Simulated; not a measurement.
## Settings compared: AgI

Input:

```yaml
crystal:
  lattice:
    - [0.0, 3.079919, 3.079919]
    - [3.079919, 0.0, 3.079919]
    - [3.079919, 3.079919, 0.0]
  atoms:
    - { symbol: Ag, position: [0.5, 0.5, 0.5] }
    - { symbol: I, position: [0.0, 0.0, 0.0] }
  symmetry: { tolerance: 0.0003 }
kpoints:
  mp_grid: { grid: [5, 5, 5], shift: [0, 0, 0] }
magnetization:
  spin_polarized: false
scf:
  occupations: { method: fermi_dirac }
hamiltonian:
  pseudopotentials: { kind: paw }
  xc: r2scan
basis:
  ecutwfc: 500
output:
  forces: true
  stress: true
  eigenvalues: true
  write_density: true
  write_potential: true
  elf: true
  volumetric_format: npy
relax:
  max_steps: 40
  cell: {}
```

Run with:

```bash
dft run input.yaml --threads 1 --pin off --max-ram 2560MiB --backend cpu --events-out ev --progress --plain --runs-dir out
```

Origin of the cell: a known structure type with other elements, at an estimated volume, so it need not be a known compound.

The smearing width isn't typed, so it takes its default of 0.1 eV.

Output of this run (shortened):

```
Pseudopotentials: kind: paw
Pseudopotential: Ag, paw, valence charge 19, recommended cutoff 500 eV (meta_gga), Ag.paw
Pseudopotential: I, paw, valence charge 17, recommended cutoff 500 eV (meta_gga), I.paw
Functional definition: r2SCAN
  exchange = r2scan_x(k0 = k0, k1 = k1, a1 = a1)
  correlation = r2scan_c
Crystal: 2 atoms, lattice volume = 58.432 Å³
Basis set: ecut = 500 eV, 1459 PW (Γ), exchange–correlation on 128×128×128 points (64 copies of the dense FFT grid, shifted against one another)
Bands: 22, of which v1, the nominal top of the filled ones, is band 18 counted from 1 (17 counted from 0)
Symmetry: 48 space group operations
Space group: Fm-3m (ITA 225), of the structure as read, at distance tolerance 1.2e-3 Å
[… 7 lines left out …]
Initial density: superposition of atomic densities (neutral atoms: chi_scale 0, normalization atom), corrected by the library's trained network
Functional: x = r2scan, c = r2scan; τ floored in thin density (d = 2e-4 eV/Å³)
SCF iter   1: F=—  HF=-15132.503043 eV  Δρ=6.98e-3  dr2=2.33e-2  dr2_τ=3.35e-3
SCF iter   2: F=—  HF=-15132.501707 eV  Δρ=3.84e-3  dr2=4.66e-3  dr2_τ=9.66e-4
SCF iter   3: F=—  HF=-15132.501131 eV  Δρ=1.73e-3  dr2=8.20e-4  dr2_τ=8.41e-5
SCF iter   4: F=—  HF=-15132.501367 eV  Δρ=4.60e-4  dr2=6.08e-5  dr2_τ=8.39e-6
SCF iter   5: F=—  HF=-15132.501405 eV  Δρ=7.37e-5  dr2=2.37e-6  dr2_τ=1.32e-7
SCF iter   6: F=-15132.501405 eV  HF=-15132.501405 eV  Δρ=8.09e-6  dr2=3.18e-8  dr2_τ=2.77e-9
relax step   1: F+E_penalty+E_count = -15132.501405 eV  Δ(F+E_penalty+E_count) = +0.000e0 eV  max|allowed force component| = 0.0 eV/Å  Δτ_max = 0.0000 Å  P = -0.538 GPa  Ω = 58.432 Å³  (6 SCF […]
relax step   2: F+E_penalty+E_count = -15132.503058 eV  Δ(F+E_penalty+E_count) = -1.653e-3 eV  max|allowed force component| = 0.0 eV/Å  Δτ_max = 0.0000 Å  P = +0.041 GPa  Ω = 57.541 Å³  energ […]
relax step   3: F+E_penalty+E_count = -15132.502845 eV  Δ(F+E_penalty+E_count) = +2.129e-4 eV  max|allowed force component| = 0.0 eV/Å  Δτ_max = 0.0000 Å  P = +0.038 GPa  Ω = 57.541 Å³  stress off target by 3.79e-2 GPa […]
SCF 3 converged in 5 iterations: F = -15132.502845 eV  dr2 = 9.48e-12
basis re-selected at this cell: Δ(F+E_penalty+E_count) = +2.129e-4 eV, ΔP = -0.003 GPa vs the last step (what re-selecting the basis moved, of the pressure what is left beyond the Pulay corre […]
SCF converged after 5 iterations
Free energy (F): -15132.502845 eV
Harris-Foulkes:  -15132.502845 eV  (|F-HF|=7.28e-12)
Internal energy: -15132.502749 eV  (E = F + TS)
E sigma→0 (E₀):  -15132.502797 eV
Entropy (-TS):   -0.000096 eV (-0.048 meV/atom)
Fermi energy:    9.684310 eV
--- Per-component energies (eV) ---
  E_band       = -727.027981
  E_kinetic    = 717.233415
  E_local      = -4701.244008  (includes V_loc(G=0)·N_el)
  E_nonlocal   = -5.571075
  E_hartree    = 2247.732750
  E_xc         = -297.486398
  E_vxc        = -399.577993  (∫ρ·V_xc dr)
  E_paw        = -8764.502304  (= ΣΔE_a)
  E_vpaw       = -860.036470  (= ΣTr[D̂ρ^β])
  E_aug_tail   = 0.000014  (compensation charges beyond the density's cutoff)
  E_vtau       = 26.702803  (kinetic-family band-sum trace: ∫τ·v_τ [+ j·A + Jᵃ·Aᵃ] dr)
  E_ewald      = -4328.228886
  E_core_change = -0.436258  (= ΣΔE_core)
  E_smearing   = -0.000096  (= −TS)
  Σ components = -15132.502845   (vs F -15132.502845, Δ=0.00e0)
--- Forces (eV/Å), atoms counted from 1 ---
  atom   1  Ag     0.000000    -0.000000     0.000000
  atom   2  I     -0.000000     0.000000    -0.000000
  max |Σ_I F_I| component: 0.0 eV/Å
--- Stress (GPa, compression-positive) ---
        0.037866      -0.000000      -0.000000
       -0.000000       0.037866      -0.000000
       -0.000000      -0.000000       0.037866
  P = ⅓ Tr σ = 0.0379 GPa (0.379 kbar)
--- Relaxed structure (2 steps of the walk, 2 accepted, 1 SCFs on fresh bases) ---
  F+E_penalty+E_count = -15132.502845 eV   max|allowed force component| = 0.0 eV/Å   (the final SCF, on the basis selected at the relaxed cell)
  cell:  # Å, volume = 57.5412 Å³
    - [0.0, 3.064194, 3.064194]
    - [3.064194, 0.0, 3.064194]
    - [3.064194, 3.064194, 0.0]
  atoms:
    - { symbol: Ag, position: [0.5, 0.5, 0.5] }
    - { symbol: I, position: [0.0, 0.0, 0.0] }
```

The same input was run again with these changes:

1. `scf.initial_density.chi_scale` default → 0.0; `scf.occupations.method` fermi_dirac → cold; `scf.occupations.width` default → 0.3; `hamiltonian.hubbard` default → { sites: [{ species: Ag, l: d, u_eff: 3.0 }], double_counting: fll }
2. `kpoints.mp_grid.grid` [5, 5, 5] → [4, 4, 4]
3. `scf.occupations.method` fermi_dirac → cold; `scf.occupations.width` default → 0.025
4. `basis.ecutrho_ratio` default → 0; `scf.max_iter` default → 60

```json
{"run": "base", "end": "converged", "SCF iterations": "16", "volume (Å³/atom)": "28.77", "max force component (eV/Å)": "0.000", "moment (μB)": "–", "ΔE(σ→0) (meV/atom)": "0"}
{"run": "1", "end": "converged", "SCF iterations": "23", "volume (Å³/atom)": "29.08", "max force component (eV/Å)": "0.000", "moment (μB)": "–", "ΔE(σ→0) (meV/atom)": "–"}
{"run": "2", "end": "converged", "SCF iterations": "17", "volume (Å³/atom)": "28.95", "max force component (eV/Å)": "0.000", "moment (μB)": "–", "ΔE(σ→0) (meV/atom)": "12.18"}
{"run": "3", "end": "converged", "SCF iterations": "16", "volume (Å³/atom)": "28.77", "max force component (eV/Å)": "0.000", "moment (μB)": "–", "ΔE(σ→0) (meV/atom)": "-0.02"}
{"run": "4", "end": "input refused", "SCF iterations": "0", "volume (Å³/atom)": "–", "max force component (eV/Å)": "–", "moment (μB)": "–", "ΔE(σ→0) (meV/atom)": "–"}
```

Energies are compared only where functional, datasets, charge and starting cell are the same.


Caveats of the base run: no spin-orbit coupling, though heavy elements are present; the relaxation held the start's symmetry, so the end may be a saddle point.

Run 1: wide smearing.

Time of the base run: 4.5 s on 1 thread of Intel(R) Xeon(R) 6975P-C (Granite Rapids), with other jobs on the host, peak memory 0.49 GiB, from the program's own first density.
